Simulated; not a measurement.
**CdGeAs2: the band gap up the ladder of functionals**

An exercise on one series of results from a longer session: the logs are not shown, and one member is left open.

Code: an electronic-structure code. PAW datasets, plane waves. No spin polarisation and no zero-point or thermal motion; the cell was built from a prototype and may be hypothetical.

## Starting point

The cell was relaxed beforehand with r2SCAN.

The symmetry is R3m (No. 160, trigonal); conventional cell a = 4.234 Å, c = 40.721 Å, 26.35 Å³ an atom. Near Cd stand 4 As at 2.57–2.78 Å; near Cd stand 4 As at 2.60–2.61 Å; near Ge stand 4 As at 2.35–2.59 Å; near Ge stand 4 As at 2.47–2.58 Å; near As stand 4 Cd at 2.57–2.61 Å.

As a file:

```xyz
8
Lattice="2.1172 1.2223 13.5738 -2.1172 1.2223 13.5738 0.0000 -2.4447 13.5738" Properties=species:S:1:pos:R:3 pbc="T T T"
Cd    2.1172    1.2223   13.4804
Cd    0.0000    0.0000   10.0823
Ge    0.0000    0.0000   20.4130
Ge    0.0000    0.0000   30.6673
As    0.0000    0.0000   12.6887
As    0.0000    0.0000   22.7624
As    0.0000    0.0000   33.1419
As    0.0000    0.0000    2.6821
```

The first run:

input.yaml

```yaml
crystal:
  lattice:
    - [2.1171564487, 1.2223408456, 13.5737910127]
    - [-2.1171564487, 1.2223408456, 13.5737910127]
    - [0.0, -2.4446816911, 13.5737910127]
  atoms:
    - { symbol: Cd, position: [0.9977070805, -0.0022929195, -0.0022929195] }
    - { symbol: Cd, position: [0.2475927236, 0.2475927236, 0.2475927236] }
    - { symbol: Ge, position: [0.5012857709, 0.5012857709, 0.5012857709] }
    - { symbol: Ge, position: [0.7531009633, 0.7531009633, 0.7531009633] }
    - { symbol: As, position: [0.3115983042, 0.3115983042, 0.3115983042] }
    - { symbol: As, position: [0.5589803028, 0.5589803028, 0.5589803028] }
    - { symbol: As, position: [0.8138706492, 0.8138706492, 0.8138706492] }
    - { symbol: As, position: [0.0658642054, 0.0658642054, 0.0658642054] }
kpoints:
  mp_grid: { grid: [8, 8, 8] }
  band_path:
    path:
      - [[0.0, 0.0, 0.0], [-0.5, -0.5, -0.5], [-0.5, -0.172072853779, -0.827927146221]]
      - [[-0.172072853779, 0.172072853779, -0.5], [-3.769542351357e-16, -3.062752422143e-16, -0.5], [0.0, 0.0, 0.0], [-4.696415747948e-16, 0.3360364268895, -0.3360364268895]]
      - [[-0.3360364268895, -2.186565285306e-16, -0.6639635731105], [-0.5, -1.173413281458e-16, -0.5], [0.0, 0.0, 0.0]]
    npoints: 10
hamiltonian:
  xc: pbe
scf:
  occupations: { method: fermi_dirac, width: 0.02 }
  n_extra_bands: 6
output:
  forces: true
  stress: true
  eigenvalues: true
  write_density: true
  write_potential: true
  elf: true
  volumetric_format: npy
```

On the command line:

```sh
$ dft run input.yaml --threads 2 --pin off --max-ram 20275MiB --backend cpu --events-out ev --progress --plain --runs-dir out
```

Among the steps run: Band structure with PBE; r2SCAN at the same geometry; Single point with HSE06; PBE+SOC at the same geometry.

One of the session's tables, all rows but one given; the rest of the session is left out.

```
  level  gap (eV)
    PBE         ?
 r2SCAN     -0.33
  HSE06     -0.18
PBE+SOC     -0.48
```

Estimate the missing values for PBE.

As computed: gap (eV): -0.39. In the column «gap (eV)» it lies between PBE+SOC (-0.48) and r2SCAN (-0.33).

Meshes: PBE 8×8×8, r2SCAN 8×8×8, HSE06 4×4×4, PBE+SOC 8×8×8

Caveats from the session: Warnings in the runs' records: filled band counts differ across k points, stress exchange threshold loose, stress scf threshold loose.

Timing: 4 timed runs behind this (inputs of 8 atoms) took 57 s to 2.8 min of wall time each, on 2 threads of AMD EPYC 7R13 (Zen 3), plus one NVIDIA H100 GPU for 2 of the runs. Of these: PBE band structure, 58 s on 2 threads; r2SCAN single point, 89 s on 2 threads; HSE06 single point, 2.8 min on one NVIDIA H100 GPU, with 2 threads. This isn't a like-for-like benchmark. The hosts were shared, so the times are rough. The program was a development build.
